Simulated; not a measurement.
Computed with DFT PBE, scalar-relativistic, plane waves, PAW. Each cell gets a short relaxation within its symmetry: 420 eV, a coarse mesh through Γ, smearing of 0.15 eV, at most 16 steps to 0.08 eV/Å and 0.8 GPa. No spin polarisation. Energies are free energies per atom, good to about 0.1 eV/atom between metallic cells, end volumes are rough, and groups of ends are read at 0.1 Å.

Two trial cells of BeZn3Se4, not yet relaxed:

A.

Space group Pm-3m (No. 221). a = 5.526 Å, b = 5.526 Å, c = 5.526 Å, α = 90.00°, β = 90.00°, γ = 90.00°
```json
{"atom": "Be", "site": "1a", "symmetry": "m-3m", "x": "0.0000", "y": "0.0000", "z": "0.0000"}
{"atom": "Zn", "site": "3d", "symmetry": "4/mm.m", "x": "0.5000", "y": "0.0000", "z": "0.0000"}
{"atom": "Se", "site": "1b", "symmetry": "m-3m", "x": "0.5000", "y": "0.5000", "z": "0.5000"}
{"atom": "Se", "site": "3c", "symmetry": "4/mm.m", "x": "0.0000", "y": "0.5000", "z": "0.5000"}
```

B.

Space group Pmm2 (No. 25). a = 3.982 Å, b = 4.597 Å, c = 11.048 Å, α = 90.00°, β = 90.00°, γ = 90.00°
```
atom  site  symmetry       x       y       z
  Be    1a       mm2  0.0000  0.0000  0.0626
  Zn    1b       mm2  0.0000  0.5000  0.5624
  Zn    1d       mm2  0.5000  0.5000  0.4397
  Zn    1c       mm2  0.5000  0.0000  0.9336
  Se    1a       mm2  0.0000  0.0000  0.3650
  Se    1b       mm2  0.0000  0.5000  0.8586
  Se    1d       mm2  0.5000  0.5000  0.1401
  Se    1c       mm2  0.5000  0.0000  0.6380
```

Task: Compare their energies before and after the relaxation.

Result: As given, A is lower by 0.52 eV/atom. Relaxed, B is lower by 0.24 eV/atom, so the order turns round. A goes from Pm-3m at 21.1 Å³/atom to Pm-3m at 19.7 Å³/atom and gains 0.02 eV/atom. B goes from Pmm2 at 25.3 Å³/atom to Pmm2 at 22.3 Å³/atom and gains 0.77 eV/atom. The closest pair in A goes from Be–Zn, Zn–Se and Se–Se at 2.76 Å to Be–Zn, Zn–Se and Se–Se at 2.70 Å. The closest pair in B goes from Zn–Zn at 2.41 Å to Be–Se at 2.22 Å. At the end: counting Se atoms around Be and Zn (those within 1.25 times the shortest such distance or 1.15 times the sum of covalent radii; a plus sign parts nearer from farther groups; the shortest distance is added where it is long for a bond), A has Be 12+8 from 3.8 Å, Zn 4 and B has Be 1+4, Zn 5. The lowest end among all the guesses of this search lies 0.53 eV/atom under the better of the two.

No dispersion correction is applied, so the spacing and binding between layers, chains or molecules are poorly described (Pmm2), and this can change margins and order among such cells.

Cost: of two of the runs behind this (PBE cell relaxation; inputs of 8 atoms), the shorter took 20 s of wall time and the longer 2 min, on one thread of Intel Xeon at 2.7 GHz. Launch command: `dft run input.yaml --threads 1 --pin off --max-ram 2560MiB --backend cpu --events-out ev --progress --plain --runs-dir out`. The hosts were shared, so the times are rough. The program was a development build.
